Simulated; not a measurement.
The cell below belongs to a search over invented structures; it isn't taken from experiment.

Input and command of a plane-wave DFT calculation:

```yaml
crystal:
  lattice:
    - [11.4712156872, 0.0, 0.0]
    - [0.0, 6.119720514, 0.0]
    - [0.0, 0.0, 4.7372403294]
  atoms:
    - { symbol: As, position: [0.3528636485, 0.1224738254, 0.6499785139] }
    - { symbol: As, position: [0.6471363515, 0.1224738254, 0.6499785139] }
    - { symbol: As, position: [0.1471363515, 0.8775261746, 0.1499785139] }
    - { symbol: As, position: [0.8528636485, 0.8775261746, 0.1499785139] }
    - { symbol: S, position: [0.2847990861, 0.7886261626, 0.4915226982] }
    - { symbol: S, position: [0.7152009139, 0.7886261626, 0.4915226982] }
    - { symbol: S, position: [0.5, 0.968250731, 0.9249975757] }
    - { symbol: S, position: [0.2152009139, 0.2113738374, 0.9915226982] }
    - { symbol: S, position: [0.7847990861, 0.2113738374, 0.9915226982] }
    - { symbol: S, position: [0.0, 0.031749269, 0.4249975757] }
basis:
  ecutwfc: 420
kpoints:
  mp_grid: { grid: [4, 6, 6] }
hamiltonian:
  xc: pbe
scf:
  occupations: { method: gaussian, width: 0.02 }
output:
  forces: true
  stress: true
  eigenvalues: true
relax:
  adjacent_minimum: "off"
  f_tol: 0.01
  max_steps: 30
  cell: { stress_tol: 0.1, fix: [volume] }
```

```bash
dft run input.yaml --threads 1 --pin off --max-ram 2560MiB --backend cpu --events-out ev --progress --plain --runs-dir out
```

Processor: Intel(R) Xeon(R) 6975P-C (Granite Rapids), 1 thread, on a host shared with other jobs.

Q: Estimate time, memory and problem size.

A: About 3.6 min, peak memory 0.96 GiB. It solves 58 bands at 48 k points (after reduction by symmetry) with about 6479 plane waves, in 30 SCF iterations over 5 ionic steps.
